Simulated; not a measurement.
An input:

```yaml
crystal:
  lattice:
    - [-1.8211416425, 1.8211416425, 1.8211416425]
    - [1.8211416425, -1.8211416425, 1.8211416425]
    - [1.8211416425, 1.8211416425, -1.8211416425]
  atoms:
    - { symbol: Sc, position: [0.0, 0.0, 0.0], spin: 0.299 }
hamiltonian:
  xc: r2scan
  pseudopotentials:
    kind: paw
    paw:
      Sc: "pseudopotentials/Sc.paw"
basis:
  ecutwfc: 500
  fft_grid_basis: typed
kpoints:
  mp_grid: { grid: [20, 20, 20], shift: [0, 0, 0] }
magnetization:
  spin_polarized: true
scf:
  occupations: { method: fermi_dirac, width: 0.05 }
output:
  stress: true
```

Terminal output

```
Engine: dft, aarch64-unknown-linux-gnu
Pseudopotentials: kind: paw
Pseudopotential: Sc, paw, valence charge 11, recommended cutoff 500 eV (meta_gga) 
Functional definition: r2SCAN
  parameter k0 = 0.174
  parameter k1 = 0.065
  parameter a1 = 4.9479
  exchange = r2scan_x(k0 = k0, k1 = k1, a1 = a1)
  correlation = r2scan_c
Crystal: 1 atoms, lattice volume = 24.160 Å³
Basis set: ecut = 500 eV, 627 PW (Γ), exchange–correlation on 96×96×96 points (64 copies of the dense FFT grid, shifted against one another)
Bands: 10, of which v1, the nominal top of the filled ones, is band 6 counted from 1 (5 counted from 0)
Symmetry: 48 space group operations
Space group: Im-3m (ITA 229), of the structure as read, at distance tolerance 2.9e-5 Å
Magnetic group: BNS 229.140 (UNI 1642), of the structure as read, at distance tolerance 2.9e-5 Å
k-points: 256 of 8000
Non-local potential: Sc, projectors of the file, l = 0: 3, l = 1: 2, l = 2: 3, l = 3: 1
PAW form: soft (Blöchl's): semilocal exchange-correlation on the pseudo side does not see the compensation charge
PAW frozen core: Sc, regenerated for the run's functional (the file was generated under x = pbe(κ = 0.804, μ = 0.2195149727645171), c = pbe(β = 0.06672455060314922))
PAW one-centre angular grid: Sc, 590 points (default); XC on 160 Gauss nodes
Initial density: superposition of atomic densities (chi_scale 0.1, normalization cell)
Starting moments: Σ|m| = 0.299 μB on 1 of 1 site
Initial wavefunctions: pseudopotential atomic-orbital guess
Functional: x = r2scan, c = r2scan; τ floored in thin density (d = 2e-4 eV/Å³)
SCF iter   1: F=—  HF=-2140.550852 eV  |F-HF|=—  |Δ(HF+E_count)|=         —  Δρ=2.23e-2 (↑2.23e-2 ↓1.16e-2)  dr2=3.50e-1  dr2_τ=1.23e-3  dr2_m=8.20e-3  M=0.262 μB ∫|m|=0.262 μB  β_m=1.00  ethr=3.10e-3  ⟨swp⟩=4.4  Hψ=27084  notcnv=0
Mixer restart at iter 1: flushing history
SCF iter   2: F=—  HF=-2140.508568 eV  |F-HF|=—  |Δ(HF+E_count)|=   4.23e-2  Δρ=8.81e-3 (↑8.81e-3 ↓8.41e-3)  dr2=8.62e-2  dr2_τ=4.45e-4  dr2_m=4.03e-4  M=0.319 μB ∫|m|=0.319 μB  β_m=0.56  ethr=3.10e-3  ⟨swp⟩=2.0  Hψ=11247  notcnv=0  defer=52  κ⁻¹=1.0e0(r=1)
SCF iter   3: F=—  HF=-2140.482606 eV  |F-HF|=—  |Δ(HF+E_count)|=         —  Δρ=4.47e-3 (↑4.47e-3 ↓3.50e-3)  dr2=6.79e-3  dr2_τ=2.01e-4  dr2_m=7.67e-4  M=0.335 μB ∫|m|=0.335 μB  β_m=1.00  ethr=7.84e-4  ⟨swp⟩=3.0  Hψ=9890  notcnv=0  defer=52
Mixer restart at iter 3: flushing history
SCF iter   4: F=—  HF=-2140.490471 eV  |F-HF|=—  |Δ(HF+E_count)|=   7.86e-3  Δρ=2.54e-3 (↑2.54e-3 ↓2.45e-3)  dr2=3.20e-3  dr2_τ=7.96e-5  dr2_m=4.89e-5  M=0.350 μB ∫|m|=0.350 μB  β_m=1.00  ethr=6.18e-5  ⟨swp⟩=2.0  Hψ=6986  notcnv=0  defer=52  κ⁻¹=1.0e0(r=1)
SCF iter   5: F=—  HF=-2140.497401 eV  |F-HF|=—  |Δ(HF+E_count)|=   6.93e-3  Δρ=7.82e-4 (↑7.82e-4 ↓7.54e-4)  dr2=2.53e-4  dr2_τ=6.76e-6  dr2_m=1.41e-5  M=0.382 μB ∫|m|=0.382 μB  β_m=1.00  ethr=2.91e-5  ⟨swp⟩=2.8  Hψ=9455  notcnv=0  defer=52  κ⁻¹=8.7e-2(r=2)
SCF iter   6: F=—  HF=-2140.498590 eV  |F-HF|=—  |Δ(HF+E_count)|=   1.19e-3  Δρ=4.04e-4 (↑3.94e-4 ↓4.04e-4)  dr2=3.51e-5  dr2_τ=1.72e-6  dr2_m=1.84e-5  M=0.404 μB ∫|m|=0.404 μB  β_m=1.00  ethr=2.30e-6  ⟨swp⟩=2.9  Hψ=8191  notcnv=0  defer=52  κ⁻¹=1.7e-3(r=3)
SCF iter   7: F=—  HF=-2140.498809 eV  |F-HF|=—  |Δ(HF+E_count)|=   2.19e-4  Δρ=2.32e-4 (↑2.32e-4 ↓2.26e-4)  dr2=3.06e-6  dr2_τ=5.64e-7  dr2_m=1.07e-5  M=0.434 μB ∫|m|=0.434 μB  β_m=1.00  ethr=3.19e-7  ⟨swp⟩=2.0  Hψ=6868  notcnv=0  defer=52  κ⁻¹=4.6e-4(r=4)
SCF iter   8: F=—  HF=-2140.498865 eV  |F-HF|=—  |Δ(HF+E_count)|=   5.64e-5  Δρ=1.57e-4 (↑1.57e-4 ↓1.44e-4)  dr2=3.91e-7  dr2_τ=2.27e-7  dr2_m=4.74e-6  M=0.456 μB ∫|m|=0.456 μB  β_m=1.00  ethr=2.78e-8  ⟨swp⟩=2.0  Hψ=8191  notcnv=0  defer=52  κ⁻¹=7.9e-5(r=5)
SCF iter   9: F=—  HF=-2140.498884 eV  |F-HF|=—  |Δ(HF+E_count)|=   1.82e-5  Δρ=8.82e-5 (↑8.82e-5 ↓8.40e-5)  dr2=1.19e-7  dr2_τ=7.71e-8  dr2_m=1.55e-6  M=0.472 μB ∫|m|=0.472 μB  β_m=1.00  ethr=3.56e-9  ⟨swp⟩=2.2  Hψ=8278  notcnv=0  defer=52  κ⁻¹=3.5e-5(r=6)
SCF iter  10: F=—  HF=-2140.498887 eV  |F-HF|=—  |Δ(HF+E_count)|=   2.81e-6  Δρ=2.19e-5 (↑2.11e-5 ↓2.19e-5)  dr2=8.25e-8  dr2_τ=8.19e-9  dr2_m=2.18e-8  M=0.490 μB ∫|m|=0.490 μB  β_m=1.00  ethr=1.08e-9  ⟨swp⟩=3.0  Hψ=8988  notcnv=0  defer=52  κ⁻¹=9.4e-6(r=7)
SCF iter  11: F=—  HF=-2140.498887 eV  |F-HF|=—  |Δ(HF+E_count)|=   8.36e-7  Δρ=1.23e-5 (↑1.23e-5 ↓1.12e-5)  dr2=3.31e-8  dr2_τ=2.69e-9  dr2_m=3.03e-9  M=0.487 μB ∫|m|=0.487 μB  β_m=1.00  ethr=7.50e-10  ⟨swp⟩=2.0  Hψ=8100  notcnv=0  defer=52  κ⁻¹=2.6e-6(r=8)
SCF iter  12: F=—  HF=-2140.498887 eV  |F-HF|=—  |Δ(HF+E_count)|=   1.58e-7  Δρ=1.13e-5 (↑1.09e-5 ↓1.13e-5)  dr2=1.19e-9  dr2_τ=1.40e-9  dr2_m=2.70e-8  M=0.489 μB ∫|m|=0.489 μB  β_m=1.00  ethr=3.01e-10  ⟨swp⟩=2.0  Hψ=8173  notcnv=0  defer=52  κ⁻¹=2.3e-7(r=8)
SCF iter  13: F=—  HF=-2140.498887 eV  |F-HF|=—  |Δ(HF+E_count)|=   1.77e-7  Δρ=3.58e-7 (↑3.58e-7 ↓3.27e-7)  dr2=1.82e-11  dr2_τ=2.60e-12  dr2_m=4.14e-12  M=0.487 μB ∫|m|=0.487 μB  β_m=1.00  ethr=1.08e-11  ⟨swp⟩=2.9  Hψ=8909  notcnv=0  defer=52  κ⁻¹=6.5e-7(r=8)
SCF iter  14: F=-2140.498887 eV  HF=-2140.498887 eV  |F-HF|=7.39e-10  |Δ(HF+E_count)|=  1.43e-10  Δρ=3.54e-7 (↑3.15e-7 ↓3.54e-7)  dr2=7.99e-12  dr2_τ=1.65e-12  dr2_m=1.61e-11  M=0.487 μB ∫|m|=0.487 μB  ethr=1.00e-12  ⟨swp⟩=1.0  Hψ=14819  notcnv=0
SCF 1 converged in 14 iterations: F = -2140.498887 eV  dr2 = 7.99e-12
this state was not tested for a lower state beside it, because the mixer in use, unlike msr1, does not test its closes by its own steps (another_mixer; see scf.mixing.algorithm and scf.lower_state_search)
SCF converged after 14 iterations
Magnetization: 0.4866 μB (5.7433 up, 5.2567 down)
Absolute magnetization: 0.4866 μB (∫|ρ↑−ρ↓|, with the PAW one-centre terms)
Spin contamination: 0.0006 ħ² per cell (⟨S²⟩ above its minimum at these occupations)
Per-site moments (μB) at R_I (Å): [(0.28059066131070887, 1.3011528141931428)]
Free energy (F): -2140.498887 eV
Harris-Foulkes:  -2140.498887 eV  (|F-HF|=7.39e-10)
Internal energy: -2140.483156 eV  (E = F + TS)
E sigma→0 (E₀):  -2140.491022 eV
Entropy (-TS):   -0.015731 eV (-15.731 meV/atom)
Fermi energy:    9.635599 eV
--- Per-component energies (eV) ---
  E_band       = -177.524262
  E_kinetic    = 260.356069
  E_local      = -829.633085  (includes V_loc(G=0)·N_el)
  E_nonlocal   = 81.805184
  E_hartree    = 281.671879
  E_xc         = -100.069553
  E_vxc        = -141.380638  (∫ρ·V_xc dr)
  E_paw        = -963.926086  (= ΣΔE_a)
  E_vpaw       = -121.301704  (= ΣTr[D̂ρ^β])
  E_aug_tail   = 0.000005  (compensation charges beyond the density's cutoff)
  E_vtau       = 9.286187  (kinetic-family band-sum trace: ∫τ·v_τ [+ j·A + Jᵃ·Aᵃ] dr)
  E_ewald      = -870.449077
  E_core_change = -0.238492  (= ΣΔE_core)
  E_smearing   = -0.015731  (= −TS)
  E_closure    = -0.000000  (closes the sum)
  Σ components = -2140.498887   (vs F -2140.498887, Δ=0.00e0)
--- Stress (GPa, compression-positive) ---
        2.404630       0.000000      -0.000000
        0.000000       2.404630       0.000000
        0.000000       0.000000       2.404630
  P = ⅓ Tr σ = 2.4046 GPa (24.046 kbar)
```

Timing: a run of the r2SCAN equation of state behind this took 11 s on 2 threads of Arm Neoverse V1, with a peak memory of 0.37 GiB. The command was `dft run input.yaml --threads 2 --pin off --max-ram 6144MiB --backend cpu --events-out ev --progress --plain --runs-dir out`. The host was shared, so the time is rough. The program was a development build.
